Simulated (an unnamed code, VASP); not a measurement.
**In2SbAs in VASP and in the unnamed code**

The input POSCAR:

```
In2SbAs
1.0
    4.4824182406      0.0138954965      0.0000000000
    0.0138954965      4.4824182406      0.0000000000
    0.0000000000      0.0000000000      6.3331213927
As In Sb
1 2 1
Direct
    0.0000000000      0.0000000000      0.0000000000
    0.0000000000      0.5000000000      0.7668656609
    0.5000000000      0.0000000000      0.2331343391
    0.5000000000      0.5000000000      0.5000000000
```

INCAR.step1

```
SYSTEM = In2SbAs
PREC = Accurate ; ENCUT = 520
ISMEAR = -1 ; SIGMA = 0.02
LREAL = .False. ; LASPH = .True.
NELM = 100 ; NBANDS = 26
GGA = PE ; ALGO = Normal
EDIFF = 1E-4 ; LWAVE = .True.
LCHARG = .False.
```

Contents of INCAR.step2:

```
SYSTEM = In2SbAs
PREC = Accurate ; ENCUT = 520
EDIFF = 1E-7 ; ISMEAR = -1
SIGMA = 0.02 ; LREAL = .False.
LASPH = .True. ; NELM = 100
ALGO = Normal ; ISIF = 2
LWAVE = .False. ; LCHARG = .False.
METAGGA = R2SCAN ; LMIXTAU = .True.
NBANDS = 26 ; ISTART = 1
```

Contents of KPOINTS:

```
Automatic mesh
0
Gamma
  6 6 4
  0 0 0
```

Input for the unnamed code:

```yaml
crystal:
  lattice:
    - [4.4824182406, 0.0138954965, 0.0]
    - [0.0138954965, 4.4824182406, 0.0]
    - [0.0, 0.0, 6.3331213927]
  atoms:
    - { symbol: As, position: [0.0, 0.0, 0.0] }
    - { symbol: In, position: [0.0, 0.5, 0.7668656609] }
    - { symbol: Sb, position: [0.5, 0.5, 0.5] }
    - { symbol: In, position: [0.5, 0.0, 0.2331343391] }
kpoints:
  mp_grid: { grid: [6, 6, 4] }
  band_path:
    path:
      - [0.0, 0.0, 0.0]
      - [0.0, 0.5, 0.0]
      - [0.5, 0.5, 0.0]
      - [0.0, 0.0, 0.5]
      - [0.0, 0.5, 0.5]
      - [0.5, 0.5, 0.5]
    npoints: 1
hamiltonian:
  xc: r2scan
scf:
  occupations: { method: fermi_dirac, width: 0.02 }
  n_extra_bands: 5
output:
  forces: true
  stress: true
  eigenvalues: true
```

Change from the starting cell: shear_xy strain +0.6%.

Alike in both runs: task single point; functional r2SCAN; k mesh 6 × 6 × 4; occupations fermi-dirac, width 0.02 eV; no spin polarisation.

```csv
,VASP,unnamed code
version,VASP 6.6.1,unnamed code
potentials or method,"VASP PAW PBE potentials, release 64 (As, In_d, Sb)","plane waves, PAW"
plane-wave cutoff (eV),520,500
valence electrons in the cell,36,56
```

|  | VASP | unnamed code | unnamed code less VASP |
| --- | --- | --- | --- |
| pressure (GPa) | 0.0 | 0.0 | 0.00 |
| largest component of the traceless stress (GPa) | 0.09 | 0.09 | 0.000 |

The two sets of potentials don't hold the same shells in valence.

Caveats: the PAW data sets were made with another functional, which shifts forces and pressure a little (VASP); spin-orbit coupling is left out, which moves the levels of the heavy elements.
